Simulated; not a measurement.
A plane-wave DFT run (scalar-relativistic PAW potentials unless the input names others): input and command.

```yaml
crystal:
  lattice:
    - [4.8166113682, 0.0, 0.0]
    - [0.0, 4.8166113682, 0.0]
    - [0.0, 0.0, 4.8166113682]
  atoms:
    - { symbol: cu, position: [0.0, 0.0, 0.0] }
    - { symbol: Se, position: [0.5, 0.0, 0.0] }
    - { symbol: Se, position: [0.0, 0.5, 0.0] }
    - { symbol: Se, position: [0.0, 0.0, 0.5] }
basis:
  ecutwfc: 420
kpoints:
  mp_grid: { grid: [10, 10, 10] }
hamiltonian:
  xc: pbe
scf:
  occupations: { method: gaussian, width: 0.1 }
  max_iter: 75
output:
  forces: true
  eigenvalues: true
  stress: true
```

```bash
dft run input.yaml --threads 1 --pin off --max-ram 2560MiB --backend cpu --events-out ev --progress --plain --runs-dir out
```

Task: What will the program do with this input?

Result: The program refuses it, because of an unknown element (crystal.atoms[0].symbol: "Cu" → "cu"). With the sound run's settings it is accepted.

Abridged log:
```
Error: YAML parse error: error: line 7 column 17: `cu` is not an element symbol (H … Og, case-exact)
 --> <input>:7:17
  |
5 |     - [0.0, 0.0, 4.8166113682]
6 |   atoms:
7 |     - { symbol: cu, position: [0.0, 0.0, 0.0] }
  |                 ^ `cu` is not an element symbol (H … Og, case-exact)
8 |     - { symbol: Se, position: [0.5, 0.0, 0.0] }
9 |     - { symbol: Se, position: [0.0, 0.5, 0.0] }
  |
```